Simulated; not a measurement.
Method: DFT PBE, scalar-relativistic, plane waves, PAW. All cells share a 420 eV cutoff and Γ-centred k meshes spaced at most about 0.3 Å⁻¹ (about 0.25 or finer for metals, 2π included). No spin polarisation.

Temperature and zero-point effects are left out.

Two forms of Zr2TaGe2 were relaxed alike.

A.

```yaml
crystal:
  lattice:
    - [5.30851, 0.00000, 0.00000]
    - [0.00000, 5.30851, 0.00000]
    - [0.00000, 0.00000, 4.82081]
  atoms:
    - { symbol: Zr, position: [0.00000, 0.50000, 0.00000] }
    - { symbol: Zr, position: [0.50000, 0.00000, 0.00000] }
    - { symbol: Ta, position: [0.50000, 0.50000, 0.50000] }
    - { symbol: Ge, position: [0.50000, 0.50000, 0.00000] }
    - { symbol: Ge, position: [0.00000, 0.00000, 0.00000] }
```

B.

```yaml
crystal:
  lattice:
    - [4.85513, 0.00000, 0.00000]
    - [-2.42757, 4.20467, 0.00000]
    - [0.00000, 0.00000, 5.25629]
  atoms:
    - { symbol: Zr, position: [0.33333, 0.66667, 0.00000] }
    - { symbol: Zr, position: [0.66667, 0.33333, 0.00000] }
    - { symbol: Ta, position: [0.00000, 0.00000, 0.50000] }
    - { symbol: Ge, position: [0.33333, 0.66667, 0.50000] }
    - { symbol: Ge, position: [0.66667, 0.33333, 0.50000] }
```

Question: Which is lower in energy, and by how much?

Answer: A is lower, by 22 meV/atom. A has space group P4/mmm (No. 123), 27.2 Å³/atom and no gap on its mesh; B has space group P6/mmm (No. 191), 21.5 Å³/atom and no gap. Counting Ge atoms around Ta and Zr (those within 1.25 times the shortest such distance or 1.15 times the sum of covalent radii, 1.27 where that leaves under three), A has Zr 4, Ta 2 and B has Zr 2, Ta 6. The lower one is the more open, so pressure narrows the difference. Even the lower one lies +0.62 eV/atom against the reference forms of the elements (uncorrected), so neither is stable at this level. In A, around Zr lie 4 Ge at 2.65 Å and 4 Ta at 3.59 Å; Ta has 2 Ge at 2.41 Å and 8 Zr at 3.59 Å; Ge on its first site has 2 Ta at 2.41 Å and 4 Zr at 2.65 Å; 1 more site not described. In B, around Zr lie 2 Ge at 2.63 Å and 3 Zr at 2.80 Å; Ta is surrounded by 6 Ge at 2.80 Å; around Ge lie 2 Zr at 2.63 Å, 3 Ge at 2.80 Å and 3 Ta at 2.80 Å. Both come from invented guesses. The lowest form computed isn't among them: it has space group P-3m1 (No. 164), 20.5 Å³/atom and lies 0.84 eV/atom below the best shown.

For metals, differences of a few meV/atom aren't resolved. Spin–orbit coupling, which can matter for Ta, is left out. Cells relaxed within their symmetry can be saddle points. Some structure types and database cells were kept out of the candidates from the start, so a known form may be missing.
